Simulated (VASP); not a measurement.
Set up this calculation in VASP 6.6.1, as the native input.

- Task: single point
- Functional: PBE
- Potentials or basis: VASP PAW PBE potentials, release 64 (Ga_d, As)
- Cutoff: 520 eV
- k mesh: 9 × 9 × 5
- Occupations: fermi-dirac, width 0.05 eV
- Spin: no spin polarisation
- Dipole correction: no
- Further INCAR settings: ALGO = Normal; EDIFF = 1e-07; NBANDS = 26

The structure of GaAs lies in POSCAR:

```
GaAs
1.0
    4.0498532653      0.0000000000      0.0000000000
   -2.0249266327      3.5072758094      0.0000000000
    0.0000000000      0.0000000000      6.6748247152
Ga As
2 2
Direct
    0.3333333333      0.6666666667      0.0009522080
    0.6666666667      0.3333333333      0.5009522080
    0.3333333333      0.6666666667      0.3750477920
    0.6666666667      0.3333333333      0.8750477920
```

Measurements of this composition are mostly on another form, of space group No. 216.

The cell isn't the ideal one: cell and atoms relaxed from a first guess.

The input as run:

INCAR

```
PREC = Accurate ; ENCUT = 520
EDIFF = 1E-7 ; ISMEAR = -1
SIGMA = 0.05 ; LREAL = False
LASPH = True ; NELM = 100
ALGO = Normal ; ISIF = 2
LWAVE = False ; LCHARG = False
GGA = PE ; NBANDS = 26
```

KPOINTS

```
regular mesh
0
Gamma
  9 9 5
```

Potentials or basis: VASP PAW PBE potentials, release 64 (Ga_d, As).

Run with:

```console
$ cat potpaw_PBE.64/Ga_d/POTCAR potpaw_PBE.64/As/POTCAR > POTCAR
$ mpirun -np 1 vasp_std > vasp.out
```

Results of the run:

| Property | Result |
| --- | --- |
| Pressure | 0.2 GPa |
| Band gap on the k mesh | 0.17 eV, direct |

It took 78 s on 1 thread of Intel(R) Xeon(R) Platinum 8259CL CPU @ 2.50GHz (Skylake/Cascade Lake) (shared host), peak memory 0.24 GiB.
